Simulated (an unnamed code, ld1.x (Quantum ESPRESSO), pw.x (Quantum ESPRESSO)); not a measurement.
## Nb: does the TM potential hold in the solid?

| Item | Value |
| --- | --- |
| Element | niobium (Nb) |
| Generator | ld1.x (Quantum ESPRESSO) 7.5 |
| Type | norm-conserving Troullier–Martins (Kleinman–Bylander form) |
| Functional | LDA (PW92) |
| Relativity | scalar-relativistic |
| Frozen core | [Kr] |
| Valence charge | 5 |
| Reference configuration | 4d4 5s1 5p0 |
| Partial waves | 5s (bound): rc 2.65 bohr; 5p (bound, empty): rc 3.55 bohr; 4d (bound): rc 2.05 bohr |
| Local potential | all-electron potential smoothed inside 2.75 bohr (lloc = -1) |
| Core correction | Bessel-smoothed model core, default radius (core density twice the valence density) |

Atomic tests: cutoffs needed: 35 Ry and 40 Ry (the cutoffs (Ry, on a coarse ladder) from which the occupation-weighted sum of valence levels, in a spherical-Bessel basis at the reference potential, stays within 10 and 1 mRy of its value at 400 Ry); ghost test: no extra level below or beside the all-electron valence levels (s, p, d, f tested) (spherical-Bessel basis up to 400 Ry, 20 bohr box); configuration tests: 1 of 9 tests not solved or not reliable.

Crystal test: bcc Nb in pw.x 7.5, no spin, 14³ k-points, Fermi–Dirac smearing 0.01 Ry, cutoffs 50/200 Ry. The reference is all-electron LAPW (unnamed code) with the same functional, mesh and smearing; V0 and B0 come from Birch–Murnaghan fits to the pressures at five volumes. Errors are pseudo minus all-electron; Δ is the rms difference of the E(V) curves that follow from these fits, minima aligned, over ±6 % about the mean V0. Mesh and smearing are coarse, so the numbers serve the comparison and aren't converged zero-temperature values; the lattice is a test structure that the element need not adopt.

All-electron: a0 = 3.250 Å (V0 = 17.17 Å³/atom), B0 = 187.3 GPa.

Question: How far does the potential miss the all-electron equation of state?

Answer: mean pressure error (GPa): -5.63; a0 (Å): 3.216; a0 error (%): -1.05; B0 error (%): -0.0; Δ (meV/atom): 22.0. The largest radius (3.55 bohr) exceeds half the bond length (2.66 bohr), so the spheres overlap, which is one possible source of error among others. This is a poor potential for the solid. Atomic configuration tests: 1 of 9 tests not solved or not reliable. The logarithmic derivative shows an extra or strongly shifted pseudo pole above the reference energy (s near 0.18 Ry).

```json
{"V (Å³/atom)": "16.348", "P all-electron (GPa)": "10.04", "P pseudo (GPa)": "3.35"}
{"V (Å³/atom)": "16.778", "P all-electron (GPa)": "4.51", "P pseudo (GPa)": "-1.59"}
{"V (Å³/atom)": "17.208", "P all-electron (GPa)": "-0.41", "P pseudo (GPa)": "-5.99"}
{"V (Å³/atom)": "17.638", "P all-electron (GPa)": "-4.80", "P pseudo (GPa)": "-9.91"}
{"V (Å³/atom)": "18.068", "P all-electron (GPa)": "-8.72", "P pseudo (GPa)": "-13.40"}
```

Question: At the middle volume, how do free energy and pressure move when the wave cutoff is lowered (ecutrho kept at four times it)?

Answer:

```tsv
cutoff (Ry)	shift of F (meV/atom)	shift of P (GPa)
22	+1492.0	-42.65
30	+166.5	-8.88
40	+4.3	-0.52
```

Input at the middle volume:

```
&control
  calculation='scf', prefix='x', pseudo_dir='./', outdir='./tmp', tstress=.true., disk_io='low'
/
&system
  ibrav=0, nat=1, ntyp=1, ecutwfc=50, ecutrho=200, nbnd=9,
  occupations='smearing', smearing='fd', degauss=0.01
/
&electrons
  conv_thr=1e-09, mixing_beta=0.4, electron_maxstep=70
/
ATOMIC_SPECIES
Nb 1.0 Nb.UPF
CELL_PARAMETERS angstrom
  -1.62638541 1.62638541 1.62638541
  1.62638541 -1.62638541 1.62638541
  1.62638541 1.62638541 -1.62638541
ATOMIC_POSITIONS crystal
Nb 0.0000 0.0000 0.0000
K_POINTS automatic
14 14 14 0 0 0
```

```bash
pw.x < Nb.scf.in > Nb.scf.out
```

Lines of the output:

```
Message from routine setup:
     using ibrav=0 with symmetry is DISCOURAGED, use correct ibrav instead
     lattice parameter (alat)  =       5.3233  a.u.
     unit-cell volume          =     116.1253 (a.u.)^3
     number of electrons       =         5.00
     number of Kohn-Sham states=            9
     kinetic-energy cutoff     =      50.0000  Ry
     charge density cutoff     =     200.0000  Ry
     scf convergence threshold =      1.0E-09
     Exchange-correlation= PW
     number of k points=   104  Fermi-Dirac smearing, width (Ry)=  0.0100
     iteration #  1     ecut=    50.00 Ry     beta= 0.40
     total energy              =     -26.85605080 Ry
     estimated scf accuracy    <       0.09481888 Ry
     iteration #  2     ecut=    50.00 Ry     beta= 0.40
     total energy              =     -26.85314810 Ry
     estimated scf accuracy    <       0.01401861 Ry
     iteration #  3     ecut=    50.00 Ry     beta= 0.40
     total energy              =     -26.85631284 Ry
     estimated scf accuracy    <       0.00023375 Ry
     iteration #  4     ecut=    50.00 Ry     beta= 0.40
     total energy              =     -26.85631985 Ry
     estimated scf accuracy    <       0.00013800 Ry
     iteration #  5     ecut=    50.00 Ry     beta= 0.40
     total energy              =     -26.85634622 Ry
     estimated scf accuracy    <       0.00000062 Ry
     iteration #  6     ecut=    50.00 Ry     beta= 0.40
     total energy              =     -26.85634650 Ry
     estimated scf accuracy    <          5.2E-09 Ry
     iteration #  7     ecut=    50.00 Ry     beta= 0.40
     total energy              =     -26.85634650 Ry
     estimated scf accuracy    <          3.3E-09 Ry
     iteration #  8     ecut=    50.00 Ry     beta= 0.40
     the Fermi energy is    11.3941 ev
!    total energy              =     -26.85634650 Ry
     estimated scf accuracy    <          4.4E-11 Ry
     smearing contrib. (-TS)   =      -0.00612931 Ry
     The total energy is F=E-TS. E is the sum of the following terms:
     one-electron contribution =       8.63131674 Ry
     hartree contribution      =       0.11972209 Ry
     xc contribution           =     -20.80003330 Ry
     ewald contribution        =     -14.80122272 Ry
     convergence has been achieved in   8 iterations
          total   stress  (Ry/bohr**3)                   (kbar)     P=      -59.87
```

The run at the middle volume (104 k-points, 8 iterations) took about 5.5 s on one core of a shared host (Neoverse-V2, 96 threads, 742 GiB, load 51).
